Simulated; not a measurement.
SrTe, CsCl type, relaxed with r2SCAN: the symmetry is Pm-3m (No. 221, cubic); conventional cell a = 4.079 Å, 33.93 Å³ an atom. Around Sr lie 8 Te at 3.53 Å; around Te lie 8 Sr at 3.53 Å. One-shot G0W0@PBE in a plane-wave code on a 4×4×4 mesh (contour deformation, no spin-orbit coupling), from a PBE gap of 0.451 eV over the mesh points (the G0W0 gap is direct on the mesh); the number N of bands summed and the screening cutoff rise together. Values at 0 K without nuclear motion; spin polarisation is off, and the phase may be a hypothetical one.

```csv
N,cutoff (eV),1000/N,G0W0 gap (eV)
167,100,5.988,1.216
385,180,2.597,1.319
```

**Lay a straight line in 1000/N through these rows.** The slope is -0.0304 eV per unit of 1000/N and the intercept 1.398 eV.

**Predict the gap at N = 735 (260 eV).** 1.398 + (-0.0304) × 1.361 = 1.357 eV; the run gives 1.353 eV, -0.004 eV from the line.

**With that run's result added, what limit do the last two rows suggest?** Their slope is (1.353 − 1.319)/(1.361 − 2.597) = -0.0275, which meets 1/N = 0 at 1.39 eV, against 1.398 eV from the first line. The two lines nearly agree; the k mesh isn't extrapolated.

Spin-orbit coupling is left out, which matters wherever the heavy atoms make up the band edges.

Time and hardware: 3 timed runs behind this (inputs of 2 atoms) took 6.5 to 15 s of wall time each, on one NVIDIA H100 GPU, with 2 threads of AMD EPYC 7R13 (Zen 3). The hosts were shared with other jobs. The program was a development build.
